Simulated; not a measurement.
The calculation used an electronic-structure code, DFT PBE, scalar-relativistic, plane waves, PAW. All cells share a 420 eV cutoff and Γ-centred k meshes spaced about 0.3 Å⁻¹ or finer (0.25 for metals, 2π included). No spin polarisation.

These are static total energies at zero pressure.

Two relaxed structures of KBr:

A.

```xyz
4
Lattice="4.6347 0.0000 0.0000 -2.3174 4.0138 0.0000 0.0000 0.0000 8.1242" Properties=species:S:1:pos:R:3 pbc="T T T"
K     0.0000    0.0000    4.0621
K     0.0000    0.0000    0.0000
Br    2.3174    1.3379    6.0931
Br    0.0000    2.6759    2.0310
```

B.

```xyz
2
Lattice="4.5722 0.0000 0.0000 -2.2861 3.9597 0.0000 0.0000 0.0000 4.1831" Properties=species:S:1:pos:R:3 pbc="T T T"
K     0.0000    0.0000    0.0000
Br    0.0000    2.6398    2.0915
```

Task: Which is lower in energy, and by how much?

Result: A is lower, by 24 meV/atom. A has the nickel arsenide type, space group P6_3/mmc (No. 194), 37.8 Å³/atom and a gap of 4.24 eV on its mesh; B has the tungsten carbide type, space group P-6m2 (No. 187), 37.9 Å³/atom and a gap of 4.07 eV. In A, around K lie 6 Br at 3.36 Å; Br is surrounded by 6 K at 3.36 Å. In B, K is surrounded by 6 Br at 3.37 Å; Br is surrounded by 6 K at 3.37 Å. Both come from trial cells of a structure search, whose lowest cell (rock salt type, Fm-3m, 37.7 Å³/atom) lies 25 meV/atom below the lower of the two. The part of the Crystallography Open Database at hand lists KBr in space group No. 225, which no cell shown has.

Kohn–Sham gaps at this level usually fall short of measured ones. With atoms moved at random, A came back. B had no clear such test and can be a saddle point. Some candidate types were left out of the draw beforehand, so a known form may be missing.

Cost: 3 of the runs behind this (PBE cell relaxation; inputs of 2 to 4 atoms) took 2.5 to 7.6 s of wall time each, on one thread of Intel Xeon 6975P-C (Granite Rapids). Launch command: `dft run input.yaml --threads 1 --pin off --max-ram 2560MiB --backend cpu --events-out ev --progress --plain --runs-dir out`. The hosts were shared with other jobs. The program was a development build.
